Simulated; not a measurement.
Single point with PBE, no spin polarisation. Cutoff 420 eV, PAW datasets, 5×5×5 Γ-centred k mesh, fermi-dirac filling (width 0.07 eV).

Computed maps in the lattice plane spanned by a (left to right, 5.77 Å, 17 points from zero) and b (bottom to top, 5.77 Å, 17 points from zero), 90° apart, at height 0.000 along c. The fields are smooth PAW ones with compensation charges, not the true ones near nuclei.

Valence density. Digits on a logarithmic scale: 0 up to 0.03 e/Å³, each further digit a factor of 1.6, 9 from 1.3 e/Å³ up:
```
99964210000124699
99754321001234579
76544332222334456
44444433333444444
22334444444444332
11234456666543321
00123468998643210
00023469999643200
00023469999643200
00123468998643210
11233456666544321
22334444444444332
44444443333344444
76544332222334456
99754321001234579
99964210000124699
99974210000124799
```

ELF. Ten even steps from '0' (0.01) to '9' (0.92):
```
86411100000011146
44212210001222124
21123321002344211
11245532113455321
01245543223555321
00234532222343210
00123322002232100
00001220000221000
00001220000221000
00012322002233210
00123432222354320
01235553223455421
11235543112355421
21124432001233211
44212221000122124
86411100000011146
98421000000001248
```

Question: The cell is CdGa2Se4. Which atoms lie within 0.2 Å of this plane, and where (fractions of a and b)?

Answer: Ga at (0.50, 0.50), Cd at (0.00, 0.00). The whole cell:
```
Ga Cd Se
1.0
     0.00000    5.77018    0.00000
     5.77018    0.00000    0.00000
     2.88509    2.88509   -5.21241
Ga Cd Se
2 1 4
Cartesian
  2.8851 2.8851 0.0000
  2.8851 5.7702 -2.6062
  0.0000 0.0000 0.0000
  4.4430 4.3853 -3.7529
  1.5002 4.2122 -1.4595
  7.0973 7.1550 -3.7529
  4.2699 1.5580 -1.4595
```

Origin: a known structure type with other elements, at an estimated volume, so it need not be a known compound.

Run time: the run behind this (7 atoms in its input) took 1.9 min of wall time on one thread (processor not recorded). The program was a development build.
